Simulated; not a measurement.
Theory: DFT PBE, scalar-relativistic, plane waves, PAW, and for the lanthanide a 4f-in-core norm-conserving potential. All cells share a 660 eV cutoff and Γ-centred k meshes spaced about 0.3 Å⁻¹ or finer (0.25 for metals, 2π included). No spin polarisation.

All energies are static (0 K, no zero-point motion).

Two forms of Pr2B were relaxed alike.

1.

```
Pr B
1.0
     1.90837   -6.00005    0.00000
     1.90837    6.00005    0.00000
     0.00000    0.00000    6.71533
Pr B
4 2
Direct
  0.00000 0.00000 0.00000
  0.00000 0.00000 0.50000
  0.26993 0.73007 0.75000
  0.73007 0.26993 0.25000
  0.60643 0.39356 0.75000
  0.39356 0.60643 0.25000
```

2.

```
Pr B
1.0
     3.86075    0.00000    0.00000
    -1.93037    3.34351    0.00000
     0.00000    0.00000    6.72337
Pr B
2 1
Direct
  0.33333 0.66667 0.22253
  0.66667 0.33333 0.77747
  0.00000 0.00000 0.00000
```

Task: Which would you expect to be lower, and how large is the difference?

Result: Cell 2 is lower, by 19 meV/atom. Cell 1 has space group Cmcm (No. 63), 25.6 Å³/atom and no gap on its mesh; cell 2 has the anti-cadmium iodide type, space group P-3m1 (No. 164), 28.9 Å³/atom and no gap. Counting B atoms around Pr (those within 1.25 times the shortest such distance or 1.15 times the sum of covalent radii; a slash parts the counts of unlike sites), cell 1 has Pr 2/4 and cell 2 has Pr 3. The lower one is the more open, so pressure narrows the difference. Even the lower one lies +0.17 eV/atom against the reference forms of the elements (uncorrected), so neither is stable at this level. In cell 1, around Pr on a site of symmetry 2/m lie 4 B at 2.84 Å, 2 Pr at 3.36 Å and 8 Pr at 3.65–3.82 Å; around Pr on a site of symmetry m2m lie 2 B at 2.74 Å, 12 Pr at 3.65–3.89 Å and 2 B at 3.67 Å; B is surrounded by 6 Pr at 2.74–2.84 Å. In cell 2, around Pr lie 3 B at 2.68 Å, 9 Pr at 3.73–3.86 Å and 3 Pr at 4.35 Å; around B lie 6 Pr at 2.68 Å. Both come from trial cells of a structure search, whose lowest cell (C2/m, 28.0 Å³/atom) lies 20 meV/atom below the lower of the two.

For metals, differences of a few meV/atom aren't resolved. With atoms moved at random, cell 2 (by 20 meV/atom) fell into a lower structure. Cell 1 had no clear such test and can be a saddle point. Some structure types and database cells were kept out of the candidates from the start, so a known form may be missing.

The lanthanide is trivalent by construction, without f bands, f moments or other valences.

Wall time of the runs, where recorded: PBE cell relaxation (3 runs, 3 to 6 atoms), 66 s to 4 min each on one thread; PBE phonon run, 2.4 min on 3 threads. They ran on Intel Xeon Platinum 8488C (Sapphire Rapids). Launch command of the longest: `dft run input.yaml --threads 1 --pin off --max-ram 2816MiB --backend cpu --events-out ev --progress --plain --runs-dir out`. The times give a sense of scale, and aren't a controlled comparison. The hosts were shared, and the program was a development build.
